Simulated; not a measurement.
## Be started on a Si site in α-quartz SiO2, 72 atoms, charge +1

Theory: DFT, PBEsol, PAW, plane waves.

Command:

```sh
dft run in.yaml --threads 8 --pin off --max-ram 118750MiB --runs-dir r --events-out ev --progress --plain --backend cuda --devices 0,
```

The input less its lattice and atoms (starting moments on atoms near the defect: 1 μB in all):

```yaml
crystal:
  symmetry: { detect: false }
kpoints:
  mp_grid: { grid: [1, 1, 1], shift: [0.25, 0.25, 0.25] }
hamiltonian:
  xc: pbesol
total_charge: 1
magnetization:
  spin_polarized: true
  initial_magnetization: 1
  spin_locking: { lock_magnetization: hard }
scf:
  occupations: { method: fermi_dirac, width: 0.01 }
relax:
  f_tol: 0.03
  max_steps: 80
  escape_saddle: false
  adjacent_minimum: "off"
output:
  forces: true
  eigenvalues: true
  populations: true
  charged_corrections: { epsilon: 4.5 }
```

Start:

```
Si Be O
1.0
     9.90164    0.00000    0.00000
    -4.95082    8.57507    0.00000
     0.00000    0.00000   10.88588
Si Be O
23 1 48
Direct
  0.23764 0.99990 0.16789
  0.23305 0.00117 0.66783
  0.23952 0.50008 0.16401
  0.23706 0.50247 0.66453
  0.73706 0.00044 0.16544
  0.73513 0.00036 0.66926
  0.73407 0.49856 0.16711
  0.73604 0.49923 0.66585
  0.00082 0.23500 0.33454
  0.99855 0.23524 0.83148
  0.00048 0.73410 0.33123
  0.00303 0.73438 0.83266
  0.49564 0.23602 0.33462
  0.49868 0.23320 0.83274
  0.50256 0.73533 0.33471
  0.50043 0.73179 0.83452
  0.26903 0.26667 0.00191
  0.26242 0.76112 0.99789
  0.26195 0.76365 0.50244
  0.76755 0.26397 0.99860
  0.76435 0.26522 0.50226
  0.76501 0.76715 0.00009
  0.76711 0.76324 0.49997
  0.26494 0.26551 0.49850
  0.20522 0.13034 0.10684
  0.20408 0.13157 0.61018
  0.20866 0.63842 0.10813
  0.21048 0.63804 0.60873
  0.70342 0.13206 0.10802
  0.70443 0.13262 0.60919
  0.70940 0.63414 0.10799
  0.71037 0.63270 0.60388
  0.36673 0.07136 0.27348
  0.36500 0.07227 0.77485
  0.36335 0.57225 0.27593
  0.36340 0.57427 0.77081
  0.86879 0.07477 0.27612
  0.86626 0.07136 0.77747
  0.86203 0.57046 0.27292
  0.86857 0.57381 0.76986
  0.42766 0.29401 0.43760
  0.42736 0.29492 0.93954
  0.42862 0.79817 0.44150
  0.42446 0.79366 0.93966
  0.92744 0.29498 0.44048
  0.92505 0.28914 0.94082
  0.92861 0.79682 0.44356
  0.92738 0.79252 0.93908
  0.13189 0.20426 0.39195
  0.13334 0.20684 0.89411
  0.13324 0.70513 0.39148
  0.13157 0.70462 0.89310
  0.63034 0.20540 0.39519
  0.63529 0.20567 0.89311
  0.63192 0.70926 0.39502
  0.63696 0.70714 0.89516
  0.06807 0.35983 0.22401
  0.07326 0.36479 0.72695
  0.07390 0.86628 0.22673
  0.07121 0.86381 0.72603
  0.57119 0.36611 0.22213
  0.57422 0.36797 0.72547
  0.56869 0.86340 0.22917
  0.57210 0.87096 0.72596
  0.29379 0.42825 0.05914
  0.29239 0.42424 0.56077
  0.29851 0.92638 0.06072
  0.29368 0.92875 0.56195
  0.79809 0.42886 0.06101
  0.79235 0.42646 0.56287
  0.79559 0.92631 0.05853
  0.79155 0.92889 0.55814
```

Steps:

```csv
step,energy less the first (eV),largest force component (eV/Å)
start,0.000,2.437
1,-0.749,1.664
2,-1.335,0.429
3,-1.366,0.280
4,-1.389,0.415
5,-1.408,0.067
6,-1.411,0.031
7,-1.412,0.017
```

End:

```
Si Be O
1.0
     9.90164    0.00000    0.00000
    -4.95082    8.57507    0.00000
     0.00000    0.00000   10.88588
Si Be O
23 1 48
Cartesian
  -2.6438 8.5570 1.7974
  -2.5624 8.5589 7.2456
  -0.1231 4.3121 1.7980
  -0.1833 4.2575 7.2736
  7.2931 0.0026 1.8280
  2.3433 8.5691 7.2538
  4.8089 4.2974 1.8310
  4.7656 4.3113 7.2627
  8.6868 2.0657 3.6412
  8.7350 1.9840 9.0956
  -3.6380 6.3082 3.6376
  6.2503 6.3126 9.0619
  3.7898 1.9668 3.6187
  3.7954 2.0394 9.0917
  1.3541 6.2934 3.6278
  1.3149 6.3064 9.0572
  1.3055 2.2589 0.0045
  -1.1799 6.5582 10.8657
  -1.1355 6.5140 5.4201
  6.2668 2.2600 0.0181
  6.2112 2.2677 5.4711
  3.7820 6.5555 0.0045
  3.8022 6.5762 5.4447
  1.3474 2.3005 5.4455
  1.3636 1.1500 1.1900
  1.5282 1.1465 6.5063
  -1.0825 5.4503 1.1628
  -1.1324 5.3585 6.5681
  6.3313 1.1374 1.1862
  6.3532 1.1656 6.6446
  3.8593 5.4239 1.1694
  3.8288 5.4686 6.6315
  3.2840 0.5873 2.9503
  3.2906 0.6517 8.4144
  0.8441 4.9181 2.9433
  0.7755 4.9035 8.4129
  8.2322 0.6588 2.9891
  8.2242 0.5961 8.4417
  5.7366 4.9107 3.0065
  5.7425 4.9275 8.4013
  2.7627 2.5034 4.7642
  2.7803 2.4958 10.2689
  0.3429 6.7402 4.8155
  0.2756 6.8057 10.1976
  7.6379 2.5767 4.7616
  7.7415 2.4946 10.2730
  5.2848 6.8082 4.8297
  5.2379 6.8103 10.2263
  0.2175 1.9118 4.4022
  0.3128 1.7496 9.7100
  -2.1524 6.0743 4.2417
  -2.1896 6.0387 9.7073
  5.2247 1.6870 4.3141
  5.2613 1.7804 9.7251
  2.8267 6.0595 4.2540
  2.7595 6.0495 9.7326
  -1.0725 3.1777 2.4728
  -1.1262 3.1250 7.9337
  -3.5898 7.4244 2.4585
  -3.5441 7.4535 7.9035
  3.8695 3.1263 2.4826
  3.8301 3.1822 7.9467
  1.3952 7.4476 2.4892
  1.3959 7.4100 7.8753
  0.7774 3.6586 0.6217
  0.7942 3.6233 6.1284
  -1.7169 7.9494 0.6122
  -1.5983 7.8958 6.1272
  5.7437 3.6454 0.6781
  5.6604 3.6561 6.0772
  3.2771 7.9478 0.6628
  3.2743 7.9784 6.0655
```

The calculation finished and met its thresholds.

Time: 17 s of wall time on one NVIDIA GB300 with 8 processor threads, on a host shared with other runs; peak host memory 1.9 GiB.

(1) How much energy did the relaxation gain, and which atom moved most?

The moment started at 1 μB and ended at 1.0 μB; no other spin state is shown. The program warned that the state may not be the lowest. The one k point has no symmetry partners, which can distort the end along one axis.

Results:

(1) 1.41 eV in 7 steps, from a start with small random displacements; atom 49 (O) moved 0.22 Å, the median atom 0.05 Å (drift of the whole cell removed).
